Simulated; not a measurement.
## Rh, dhcp: geometry optimisation

The calculation used DFT, LDA (PW92), plane waves (420 eV) with PAW, scalar-relativistic. (PAW data from PBE, frozen cores regenerated.)

k-point mesh 13×13×4, Fermi-Dirac smearing 0.1 eV, no spin polarisation. Cell and atoms relax.

Starting structure:

```yaml
crystal:
  lattice:
    - [2.6891940459, 0.0, 0.0]
    - [-1.3445970229, 2.3289103594, 0.0]
    - [0.0, 0.0, 8.7829077538]
  atoms:
    - { symbol: Rh, position: [0.0, 0.0, 0.0] }
    - { symbol: Rh, position: [0.0, 0.0, 0.5] }
    - { symbol: Rh, position: [0.3333333333, 0.6666666667, 0.25] }
    - { symbol: Rh, position: [0.6666666667, 0.3333333333, 0.75] }
hamiltonian:
  xc: lda
  pseudopotentials:
    kind: paw
    paw:
      Rh: "pseudopotentials/Rh.paw"
basis:
  ecutwfc: 420
  fft_grid_basis: typed
kpoints:
  mp_grid: { grid: [13, 13, 4], shift: [0, 0, 0] }
magnetization:
  spin_polarized: false
scf:
  occupations: { method: fermi_dirac, width: 0.1 }
relax:
  max_steps: 60
  f_tol: 0.01
  cell: {}
```

The pressure at the start is -10.4 GPa. By how much does the volume change?

From 13.75 to 13.26 Å³ per atom, -3.6 %. The final cell has a = 2.658 Å, c = 8.671 Å (c/a = 3.262).

How much energy does the relaxation gain?

16.5 meV per atom.

Path of the relaxation (the plane waves are chosen anew near the end, which can shift the energy a little):

```csv
step,E − E(final) (meV/atom),V (Å³/atom),P (GPa),max force (eV/Å)
0,16.51,13.752,-10.39,0.000
1,-0.15,13.298,-0.84,0.000
2,-0.27,13.259,0.07,0.000
3,-0.27,13.262,0.00,0.000
4,0.00,13.262,-0.01,0.000
```

Time and hardware: the run behind this (4 atoms in its input) took 13 s of wall time on 2 threads of Arm Neoverse V2. Launch command: `dft run input.yaml --threads 2 --pin off --max-ram 5120MiB --backend cpu --events-out ev --progress --plain --runs-dir out`. The host was shared, so the time is rough. The program was a development build.
